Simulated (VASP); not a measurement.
Set up this calculation in VASP 6.6.1, as the native input.

```yaml
Task: relaxation of cell and atoms
Functional: PBE
Potentials_or_basis: VASP PAW PBE potentials, release 64 (Cd, O)
Cutoff: 520 eV
k_mesh: 14 × 14 × 14
Occupations: gaussian, width 0.1 eV
Spin: no spin polarisation
Target_pressure: 112.5 GPa
Further_INCAR_settings: ALGO = Normal; EDIFF = 1e-07; IBRION = 2; EDIFFG = -0.002; NSW = 80; ISIF = 3
Target_pressure: 112.5 GPa
```

The structure of CdO lies in POSCAR:

```
CdO                                     
1.0
    2.6079404281     -0.0000000000      0.0000000000
   -0.0000000000      2.6079404281      0.0000000000
   -0.0000000000     -0.0000000000      2.6079404281
  Cd              O             
     1     1
Direct
     0.0000000000000000    0.0000000000000000    0.0000000000000000
     0.5000000000000000    0.5000000000000000    0.5000000000000000
```

The cell was built by a generator and needn't be a form met in nature.

The input as run:

INCAR

```
PREC = Accurate
ENCUT = 520
EDIFF = 1E-7
ISMEAR = 0
SIGMA = 0.1
LREAL = False
LASPH = True
NELM = 60
ALGO = Normal
ISIF = 3
LWAVE = False
LCHARG = False
GGA = PE
IBRION = 2
NSW = 80
EDIFFG = -0.002
PSTRESS = 1125.0
```

KPOINTS

```
Automatic mesh
0
Gamma
  14 14 14
```

Potentials or basis: VASP PAW PBE potentials, release 64 (Cd, O).

Run with:

```bash
$ cat potpaw_PBE.64/Cd/POTCAR potpaw_PBE.64/O/POTCAR > POTCAR
$ mpirun -np 1 vasp_std > vasp.out
```

Results of the run:

| Item | Value |
| --- | --- |
| Energy change on relaxing (the enthalpy is what falls) | -0.5 meV/atom |
| Ionic steps | 3 |
| Pressure after relaxing | 112.5 GPa |
| Band gap on the k mesh | none (metal or under the smearing width) |

Caveat: the cell is relaxed towards a set pressure, so the enthalpy falls and the energy may rise.

Wall time 32 s on 1 thread of Intel(R) Xeon(R) Platinum 8259CL CPU @ 2.50GHz (Skylake/Cascade Lake) (shared host), peak memory 0.14 GiB.
